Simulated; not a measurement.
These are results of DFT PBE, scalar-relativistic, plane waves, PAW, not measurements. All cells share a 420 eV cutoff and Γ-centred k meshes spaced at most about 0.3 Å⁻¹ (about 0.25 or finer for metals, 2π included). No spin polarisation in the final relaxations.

All energies are static (0 K, no zero-point motion). All come from trial cells, and lower structures may exist.

Task: These unrelaxed guesses for Al4Ni3Pd are each relaxed within their symmetry. Order them by the energy at which they end, lowest first.
A.

```
Al Ni Pd
1.0
     2.99509    0.00000    0.00000
     0.00000    2.99509    0.00000
     0.00000    0.00000   11.98038
Al Ni Pd
4 3 1
Cartesian
  0.0000 0.0000 10.4828
  0.0000 0.0000 1.4975
  0.0000 0.0000 4.4926
  0.0000 0.0000 7.4877
  1.4975 1.4975 2.9951
  1.4975 1.4975 5.9902
  1.4975 1.4975 8.9853
  1.4975 1.4975 0.0000
```

B.

```
Al Ni Pd
1.0
    -2.99509    2.99509    2.99509
     2.99509   -2.99509    2.99509
     2.99509    2.99509   -2.99509
Al Ni Pd
4 3 1
Direct
  0.50000 0.00000 0.00000
  0.00000 0.00000 0.50000
  0.50000 0.50000 0.50000
  0.00000 0.50000 0.00000
  0.00000 0.50000 0.50000
  0.50000 0.50000 0.00000
  0.50000 0.00000 0.50000
  0.00000 0.00000 0.00000
```

Result: A (ends in P4/mmm, 0 meV/atom), B (ends in Im-3m, 25 meV/atom).

Trial moments died out on the coarse mesh in P4/mmm and Im-3m; another magnetic start might hold. Cells relaxed within their symmetry can be saddle points. Some candidate types were left out of the draw beforehand, so a known form may be missing.

Wall time of the runs with 8 atoms in the input, where recorded: PBE single point (2 runs), 10 to 22 s each; PBE cell relaxation (2 runs), 39 s to 1.7 min each. They ran on one thread of Intel Xeon Platinum 8488C (Sapphire Rapids). Launch command: `dft run input.yaml --threads 1 --pin off --max-ram 2560MiB --backend cpu --events-out ev --progress --plain --runs-dir out`. This isn't a like-for-like benchmark. The hosts were shared, and the program was a development build.
